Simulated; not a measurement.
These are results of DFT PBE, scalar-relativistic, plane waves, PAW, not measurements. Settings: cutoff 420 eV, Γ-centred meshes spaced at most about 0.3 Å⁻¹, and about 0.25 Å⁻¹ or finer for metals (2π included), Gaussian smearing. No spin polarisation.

Each guess is relaxed in cell and atoms at zero pressure, on a coarse mesh first where it starts far from rest and then on a converged one. The steps can't lower the symmetry of the start, but it can rise. Energies are static (0 K, no zero-point motion).

Two unrelaxed guesses for Be4Se:

A.

```
Be Se
1.0
     0.00000    3.36659    3.36659
     3.36659    0.00000    3.36659
     3.36659    3.36659    0.00000
Be Se
4 1
Direct
  0.88000 0.88000 0.36000
  0.88000 0.36000 0.88000
  0.36000 0.88000 0.88000
  0.88000 0.88000 0.88000
  0.00000 0.00000 0.00000
```

B.

```
Be Se
1.0
     5.89899    0.00000    0.00000
     0.00000    5.89899    0.00000
     0.00000    0.00000    5.89899
Be Se
4 1
Cartesian
  1.4747 1.4747 1.4747
  4.4242 4.4242 1.4747
  4.4242 1.4747 4.4242
  1.4747 4.4242 4.4242
  0.0000 0.0000 0.0000
```

Task: Where do they end, and which end is lower?

Result: B ends lower, by 0.52 eV/atom. A: F-43m at 15.3 Å³/atom → F-43m at 25.1 Å³/atom; B: P-43m at 41.1 Å³/atom → P-43m at 12.8 Å³/atom. Counting Be atoms around Se (those within 1.25 times the shortest such distance or 1.15 times the sum of covalent radii, 1.27 where that leaves under three), the end of A and the end of B both have Se 4. End of A. Conventional cell: a = 7.944 Å. Around Be lie 3 Be at 2.09 Å and 1 Se at 2.16 Å; around Se lie 4 Be at 2.16 Å. End of B. Conventional cell: a = 4.000 Å. Be is surrounded by 1 Se at 2.14 Å and 3 Be at 2.16 Å; Se has 4 Be at 2.14 Å.

Ends held by symmetry can be saddle points. Neither end is the lowest form computed: that has space group C222_1 (No. 20) and lies 119 meV/atom below the better end. Even the lowest of the cells shown lies +0.40 eV/atom against the elements. Some types were kept out of the candidates beforehand, so the set may lack a known form.
